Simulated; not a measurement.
## Calculated ¹⁸¹Ta nuclear quadrupole resonance for Ta2O5 under strain

Cell: a COD entry, relaxed with PBE at fixed cell and then changed (z stretched by 2 %, ions relaxed).

```
Ta O
1.0
     3.67700    0.00000    0.00000
     0.00000    6.21700    0.00000
     0.00000    0.00000    7.94988
Ta O
4 10
Direct
  0.50000 0.50000 0.50000
  0.50000 0.50000 0.00000
  0.00000 0.00000 0.50000
  0.00000 0.00000 0.00000
  0.99882 0.67810 0.50000
  0.00118 0.32190 0.50000
  0.00118 0.67810 0.00000
  0.99882 0.32190 0.00000
  0.50000 0.50000 0.75000
  0.50000 0.50000 0.25000
  0.50000 0.00000 0.50000
  0.50000 0.00000 0.00000
  0.00000 0.00000 0.75000
  0.00000 0.00000 0.25000
```

Sites (sets of like atoms) are named by element and the number of their first atom in this list.

All values are calculated (DFT, PBE, plane waves and PAW, scalar-relativistic, 420 eV cutoff, Γ-centred 7×4×3 k-points, Fermi–Dirac smearing 0.02 eV), not measured.

¹⁸¹Ta: I = 7/2, Q = 3170 mb (year-2017 value). Static lattice, zero field.

Problem. Predict the zero-field ¹⁸¹Ta lines of each site.

Solution. For I = 7/2 and η = 0 the lines are |C_Q|/14 times 1, 2 and 3; η shifts the lowest up most. At large η the states mix, and weaker lines appear at sums of the main ones; lines under 5 % of the strongest are left out.

```tsv
site	atoms	V_zz (10²¹ V/m²)	C_Q (MHz)	η	line frequencies (MHz)
Ta1	1, 2	66.8	5122	0.55	645.9, 671.1, 1062, 1317
Ta3	3, 4	-52.5	-4025	0.60	525.1, 531.7, 830.4, 1057
```

This high-symmetry form of Ta2O5 is unstable when cold, to bending of the straight metal–oxygen–metal chains of this idealised model. The symmetry of the cell holds that distortion back, wholly or in part, and it would change the field gradients, the more the larger the distortion. Without spin–orbit coupling the gradients at and beside Ta can be off by some per cent, at some sites by more. With these PAW files V_zz is typically within 2 to 3 % of all-electron values, but misses above 10 % occur on Ta. With a gap of 0.3 eV on this mesh, the gradients can still move by some per cent as the k-mesh gets denser.

Time and hardware: the run behind this (14 atoms in its input) took 11 s on 4 threads of Arm Neoverse V1, with a peak memory of 0.74 GiB. Command: `dft run input.yaml --threads 4 --pin off --max-ram 8192MiB --backend cpu --events-out ev --progress --plain --runs-dir out`. The host was shared, so the time is rough. The program was a development build.
